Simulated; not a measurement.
A single layer of Nb₂N after relaxation (a trial structure of the M2X type):

```
CELL_PARAMETERS angstrom
3.11517 0.00000 0.00000
-1.55758 2.69782 0.00000
0.00000 0.00000 30.00000
ATOMIC_POSITIONS crystal
Nb 0.33333 0.66667 0.53775
Nb 0.66667 0.33333 0.46225
N 0.00000 0.00000 0.50000
```

All numbers below come from an electronic-structure code, DFT PBE+D3(BJ), scalar-relativistic, plane waves, PAW. Settings: cutoff 420 eV, Γ-centred mesh 15×15×1 on the computed 3-atom cell, Gaussian smearing of 0.10 eV; no spin polarisation. No periodic images along c.

**Question.** What do its bands look like near the Fermi level?

**Answer.** Path Γ–M–K–Γ, 16 steps a segment, one row in 4; levels in eV from the Fermi level, bands counted among those of the PAW valence electrons:

```tsv
k (1/Å)	point	band 15	band 16	band 17	band 18	band 19	band 20
0.000	Γ	-0.87	-0.66	-0.61	1.02	1.02	1.49
0.291		-0.79	-0.60	-0.44	0.67	0.97	1.79
0.582		-0.90	0.10	0.36	0.98	1.50	1.99
0.873		-0.56	1.11	1.20	1.27	2.06	2.54
1.165	M	-0.07	1.23	1.74	1.81	2.03	2.26
1.333		-0.18	0.79	1.57	1.65	2.32	2.81
1.501		-0.58	0.41	1.47	1.50	2.65	2.88
1.669		-1.04	0.32	1.28	1.35	2.82	2.87
1.837	K	-1.42	0.32	1.20	1.20	2.88	2.88
2.173		-0.80	0.20	1.34	1.72	2.44	2.84
2.509		-0.68	-0.59	0.66	1.37	1.83	2.22
2.845		-0.88	-0.65	-0.27	0.75	0.86	2.19
3.182	Γ	-0.87	-0.66	-0.61	1.02	1.02	1.49
```

Band gap: none (metal or semimetal).

Spin polarisation was left out, and a magnetic state may lie lower.

Run time: the PBE+D3(BJ) single point behind this (3 atoms in its input) needed 55 s of wall time on one thread (processor not recorded). The program was a development build.
